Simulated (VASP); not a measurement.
# InSe in VASP: single point with PBEsol

Aim: the single point of InSe with PBEsol.

Program: VASP 6.6.1. These are calculated values, not measurements. Logs are shortened: lines on timing, memory, paths and dates and some standing lists are left out, and cuts for length are marked.

### 1 The structure

The cell holds a slab with vacuum, 4 atoms: a = 3.892 Å, b = 3.892 Å, c = 28.760 Å, α = 90.00°, β = 90.00°, γ = 120.00°.

The cell was built by a generator and needn't be a form met in nature.

### 2 Single point, PBEsol

Input file INCAR:

```
PREC     = Accurate       # precision mode
ENCUT    = 520            # plane-wave cutoff, eV
EDIFF    = 1E-7           # SCF threshold, eV
ISMEAR   = 0              # smearing method
SIGMA    = 0.04           # smearing width, eV
LREAL    = F              # projectors in reciprocal space
LASPH    = T              # aspherical terms in the spheres
NELM     = 100            # most SCF steps
ALGO     = Fast           # electronic algorithm
ISIF     = 2              # what is computed and relaxed
LWAVE    = F              # write WAVECAR
LCHARG   = F              # write CHGCAR
LDIPOL   = T            
IDIPOL   = 3            
DIPOL    = 0.5 0.5 0.362
GGA      = PS             # functional
NBANDS   = 27             # bands
```

Input file KPOINTS:

```
Automatic mesh
0
Gamma
  12 12 1
```

Input file POSCAR:

```
InSe
1.0
    3.8924619657      0.0000000000      0.0000000000
   -1.9462309829      3.3709709455      0.0000000000
    0.0000000000      0.0000000000     28.7600000000
Se In
2 2
Direct
    0.6666666667      0.3333333333      0.2678302487
    0.6666666667      0.3333333333      0.4563511750
    0.3333333333      0.6666666667      0.3142505151
    0.3333333333      0.6666666667      0.4100597258
```

Potentials or basis: VASP PAW PBE potentials, release 64 (Se, In_d).

Started as:

```console
cat potpaw_PBE.64/Se/POTCAR potpaw_PBE.64/In_d/POTCAR > POTCAR
mpirun -np 1 vasp_std > vasp.out
```

OUTCAR:

```text
PREC = Accurate
   ENCUT = 520
   EDIFF = 1E-7
   ISMEAR = 0
   LREAL = F
   LASPH = T
   NELM = 100
   ISIF = 2
   GGA = PS

 ion  position               nearest neighbor table
   1  0.667  0.333  0.268-   3 2.61   3 2.61   3 2.61
   2  0.667  0.333  0.456-   4 2.61   4 2.61   4 2.61
   3  0.333  0.667  0.314-   1 2.61   1 2.61   1 2.61   4 2.76
   4  0.333  0.667  0.410-   2 2.61   2 2.61   2 2.61   3 2.76

  LATTYP: Found a hexagonal cell.
 ALAT       =     3.8924619657
 C/A-ratio  =     7.3886399542

  Lattice vectors:

 A1 = (   3.8924619657,   0.0000000000,   0.0000000000)
 A2 = (  -1.9462309829,   3.3709709455,   0.0000000000)
 A3 = (   0.0000000000,   0.0000000000,  28.7600000000)

Analysis of symmetry for initial positions (statically):
=====================================================================
 Subroutine PRICEL returns:
 Original cell was already a primitive cell.

 Routine SETGRP: Setting up the symmetry group for a
 hexagonal supercell.

 Subroutine GETGRP returns: Found  6 space group operations
 (whereof  6 operations were pure point group operations)
 out of a pool of 24 trial point group operations.

The static configuration has the point symmetry C_3v.

Analysis of symmetry for dynamics (positions and initial velocities):
=====================================================================
 Subroutine PRICEL returns:
 Original cell was already a primitive cell.

 Routine SETGRP: Setting up the symmetry group for a
 hexagonal supercell.

 Subroutine GETGRP returns: Found  6 space group operations
 (whereof  6 operations were pure point group operations)
 out of a pool of 24 trial point group operations.

The dynamic configuration has the point symmetry C_3v.

 Subroutine INISYM returns: Found  6 space group operations
 (whereof  6 operations are pure point group operations),
 and found     1 'primitive' translations

----------------------------------------------------------------------------------------

                                     Primitive cell

  volume of cell :     377.3708

  direct lattice vectors                    reciprocal lattice vectors
     3.892461966  0.000000000  0.000000000     0.256906813  0.148325218  0.000000000
    -1.946230983  3.370970945  0.000000000     0.000000000  0.296650436  0.000000000
     0.000000000  0.000000000 28.760000000     0.000000000  0.000000000  0.034770515

  length of vectors
     3.892461966  3.892461966 28.760000000     0.296650436  0.296650436  0.034770515

  position of ions in fractional coordinates (direct lattice)
     0.666666667  0.333333333  0.267830249
     0.666666667  0.333333333  0.456351175
     0.333333333  0.666666667  0.314250515
     0.333333333  0.666666667  0.410059726

  ion indices of the primitive-cell ions
   primitive index   ion index
                 1           1
                 2           2
                 3           3
                 4           4

----------------------------------------------------------------------------------------

 KPOINTS: Automatic mesh

Automatic generation of k-mesh.
 Grid dimensions read from file:
 generate k-points for:   12   12    1

 Generating k-lattice:

  Cartesian coordinates                     Fractional coordinates (reciprocal lattice)
     0.021408901  0.012360435  0.000000000     0.083333333 -0.000000000  0.000000000
     0.000000000  0.024720870  0.000000000     0.000000000  0.083333333  0.000000000
     0.000000000  0.000000000  0.034770515     0.000000000  0.000000000  1.000000000

  Length of vectors
     0.024720870  0.024720870  0.034770515

  Shift w.r.t. Gamma in fractional coordinates (k-lattice)
     0.000000000  0.000000000  0.000000000

 Subroutine IBZKPT returns following result:
 ===========================================

 Found     19 irreducible k-points:

 Following reciprocal coordinates:
            Coordinates               Weight
  0.000000  0.000000  0.000000      1.000000
  0.083333  0.000000  0.000000      6.000000
  0.166667 -0.000000  0.000000      6.000000
  0.250000  0.000000  0.000000      6.000000
  0.333333  0.000000  0.000000      6.000000
  0.416667 -0.000000  0.000000      6.000000
[... 11 lines left out ...]
  0.333333  0.250000  0.000000     12.000000
  0.333333  0.333333  0.000000      2.000000
   k-points           NKPTS =     19   k-points in BZ     NKDIM =     19   number of bands    NBANDS=     27
   number of dos      NEDOS =    301   number of ions     NIONS =      4
   total plane-waves  NPLWV = 194400
   dimension x,y,z NGX =    30 NGY =   30 NGZ =  216
   dimension x,y,z NGXF=    60 NGYF=   60 NGZF=  432
   ions per type =               2   2
   NGX,Y,Z   is equivalent  to a cutoff of  12.81, 12.81, 12.49 a.u.
   NGXF,Y,Z  is equivalent  to a cutoff of  25.63, 25.63, 24.97 a.u.
 SYSTEM =  unknown system
   PREC   = accura    normal or accurate (medium, high low for compatibility)
   ISTART =      0    job   : 0-new  1-cont  2-samecut
   ICHARG =      2    charge: 1-file 2-atom 10-const
   ISPIN  =      1    spin polarized calculation?
   LNONCOLLINEAR =      F non collinear calculations
   LSORBIT =      F    spin-orbit coupling
   LASPH  =      T    aspherical Exc in radial PAW
   ENCUT  =  520.0 eV  38.22 Ry    6.18 a.u.   7.24  7.24 53.47*2*pi/ulx,y,z
   NELM   =    100;   NELMIN=  2; NELMDL= -5     # of ELM steps
   EDIFF  = 0.1E-06   stopping-criterion for ELM
   LREAL  =      F    real-space projection
   EDIFFG = 0.1E-05   stopping-criterion for IOM
   NSW    =      0    number of steps for IOM
   IBRION =     -1    ionic relax: 0-MD 1-quasi-New 2-CG
   NFREE  =      0    steps in history (QN), initial steepest desc. (CG)
   ISIF   =      2    stress and relaxation
   ISYM   =      2    0-nonsym 1-usesym 2-fastsym
   POTIM  = 0.5000    time-step for ionic-motion
   TEBEG  =    0.0;   TEEND  =   0.0 temperature during run
   PSTRESS=    0.0 pullay stress
   NELECT =      38.0000    total number of electrons
   NUPDOWN=      -1.0000    fix difference up-down
   EMIN   =  10.00;   EMAX   =-10.00  energy-range for DOS
   EFERMI =   0.00;   METHOD = LEGACY
   ISMEAR =     0;   SIGMA  =   0.04  broadening in eV -4-tet -1-fermi 0-gaus
   EFERMI_NEDOS =   21; number of points for ismear=-14 and -15
   IALGO  =     68    algorithm
   IMIX   =      4    mixing-type and parameters
     AMIX     =   0.40;   BMIX     =  1.00
     AMIX_MAG =   1.60;   BMIX_MAG =  1.00
  volume/ion in A,a.u.               =      94.34       636.66
  Fermi-wavevector in a.u.,A,eV,Ry     =   0.761634  1.439281  7.892564  0.580087
  Thomas-Fermi vector in A             =   1.860918
   LORBIT       =      0    0 simple, 1 ext, 2 COOP (PROOUT), +10 PAW based schemes
   GGA     = PS    functional components
   LHFCALC =     F    Hartree Fock is set to
   AEXX    =    0.0000 exact exchange contribution
   IVDW    =     0    specifies the selected vdW correction
   LEPSILON=     F    determine dielectric tensor
   LRPA    =     F    only Hartree local field effects (RPA)
 non-spin polarized calculation
 RMM-DIIS sequential band-by-band and
 Gauss-broadening in eV      SIGMA  =   0.04
  energy-cutoff  :      520.00
  volume of cell :      377.37
 maximum number of plane-waves:     10186
 NGX is ok and might be reduce to    30
   NGX = 15   NGY = 15   NGZ =107

 number of electron      38.0000014 magnetization

 dipolmoment           0.000000      0.000000     -0.000611 electrons x Angstroem

 Free energy of the ion-electron system (eV)
  ---------------------------------------------------
  ext. energy  EPLUGINS =         0.00000000
  ---------------------------------------------------
  free energy    TOTEN  =       -15.51328258 eV

  energy without entropy =      -15.51328258  energy(sigma->0) =      -15.51328258

 E-fermi :  -3.0938     XC(G=0):  -3.0787

 val. band max:       -3.3144421888   @ k =   0.1667   0.0833   0.0000
 cond. band min:      -1.2301031578   @ k =   0.0000   0.0000   0.0000
 fundamental gap:      2.0843390310
 Fermi energy:        -3.0938396248

 k-point     1 :       0.0000    0.0000    0.0000
  band No.  band energies     occupation
      1     -17.1400      2.00000
      2     -16.9365      2.00000
      3     -16.9365      2.00000
      4     -16.8450      2.00000
      5     -16.8450      2.00000
      6     -16.8309      2.00000
[... 19 lines left out ...]
     26       3.0145      0.00000
     27       3.0766      0.00000

 k-point     2 :       0.0833    0.0000    0.0000
  band No.  band energies     occupation
      1     -17.1398      2.00000
      2     -16.9739      2.00000
      3     -16.9348      2.00000
      4     -16.8872      2.00000
      5     -16.8388      2.00000
      6     -16.8338      2.00000
[... 19 lines left out ...]
     26       3.0826      0.00000
     27       3.2480      0.00000

 k-point     3 :       0.1667   -0.0000    0.0000
  band No.  band energies     occupation
      1     -17.1486      2.00000
      2     -17.0459      2.00000
      3     -16.9786      2.00000
      4     -16.9319      2.00000
      5     -16.8408      2.00000
      6     -16.8217      2.00000
[... 19 lines left out ...]
     26       2.9387      0.00000
     27       3.6231      0.00000

 k-point     4 :       0.2500    0.0000    0.0000
  band No.  band energies     occupation
      1     -17.1974      2.00000
      2     -17.0796      2.00000
      3     -17.0715      2.00000
      4     -16.9308      2.00000
      5     -16.8504      2.00000
      6     -16.7983      2.00000
[... 19 lines left out ...]
     26       3.2223      0.00000
     27       3.7717      0.00000
[... 366 lines left out ...]
      4     -16.9550      2.00000
      5     -16.8428      2.00000
      6     -16.7769      2.00000
[... 19 lines left out ...]
     26       4.5887      0.00000
     27       4.6115      0.00000

 k-point    18 :       0.3333    0.2500    0.0000
  band No.  band energies     occupation
      1     -17.3166      2.00000
      2     -17.2106      2.00000
      3     -17.0706      2.00000
      4     -16.9618      2.00000
      5     -16.8373      2.00000
      6     -16.7775      2.00000
[... 19 lines left out ...]
     26       4.8005      0.00000
     27       4.8734      0.00000

 k-point    19 :       0.3333    0.3333    0.0000
  band No.  band energies     occupation
      1     -17.3193      2.00000
      2     -17.2150      2.00000
      3     -17.0694      2.00000
      4     -16.9667      2.00000
      5     -16.8288      2.00000
      6     -16.7850      2.00000
[... 19 lines left out ...]
     26       4.9418      0.00000
     27       5.1831      0.00000

------------------------ aborting loop because EDIFF is reached ----------------------------------------

 vacuum level on the upper side and lower side of the slab       (xc-potential included)        -0.046        -0.037

  FORCE on cell =-STRESS in cart. coord.  units (eV):
  Direction    XX          YY          ZZ          XY          YZ          ZX
  --------------------------------------------------------------------------------------
  -------------------------------------------------------------------------------------
  Total        1.8296047      1.8296047      0.3637810     -0.0000000      0.0000000     -0.0000000
  in kB        7.7678278      7.7678278      1.5444802     -0.0000000      0.0000000     -0.0000000
  external PRESSURE =       5.6933786 kB  Pullay stress =       0.0000000 kB

 VOLUME and BASIS-vectors are now :
 -----------------------------------------------------------------------------
  energy-cutoff  :      520.00
  volume of cell :      377.37
      direct lattice vectors                 reciprocal lattice vectors
     3.892461966  0.000000000  0.000000000     0.256906813  0.148325218  0.000000000
    -1.946230983  3.370970945  0.000000000     0.000000000  0.296650436  0.000000000
     0.000000000  0.000000000 28.760000000     0.000000000  0.000000000  0.034770515

 POSITION                                       TOTAL-FORCE (eV/Angst)
 -----------------------------------------------------------------------------------
      1.94623      1.12366      7.70280        -0.000000     -0.000000     -0.064519
      1.94623      1.12366     13.12466        -0.000000      0.000000      0.092891
     -0.00000      2.24731      9.03784         0.000000      0.000000     -0.000460
     -0.00000      2.24731     11.79332         0.000000     -0.000000     -0.027912
 -----------------------------------------------------------------------------------
    total drift:                               -0.000000      0.000000      0.000044

  FREE ENERGIE OF THE ION-ELECTRON SYSTEM (eV)
  ---------------------------------------------------
  free  energy   TOTEN  =       -15.5132825823 eV

  energy  without entropy=      -15.5132825823  energy(sigma->0) =      -15.51328258

 vacuum level on the upper side and lower side of the slab         2.771         2.779
```

Wall time 6.1 min (1 thread of Intel Xeon 6975P-C (Granite Rapids), shared host); peak memory 0.53 GiB.

Results:

* Free energy: -15.5133 eV
* Largest force: 0.093 eV/Å
* Band gap on the k mesh: 2.08 eV, indirect (least direct gap 2.09 eV)

Forces on the atoms (eV/Å):
```
Se   0.000  0.000 -0.065
Se   0.000  0.000  0.093
In   0.000  0.000  0.000
In   0.000  0.000 -0.028
```

Levels at points of the mesh, in eV from the valence-band top:
```
           k point  band 16  band 17  band 18  band 19  band 20  band 21  band 22  band 23
(0.00, 0.00, 0.00)    -0.08    -0.08    -0.01    -0.01     2.08     3.32     5.59     5.59
(0.50, 0.00, 0.00)    -1.54    -1.26    -1.07    -0.93     2.44     2.60     4.27     4.68
```

Caveat: the PAW data sets were made with another functional, which shifts forces and pressure a little; spin-orbit coupling is left out, which moves the levels of the heavy elements.
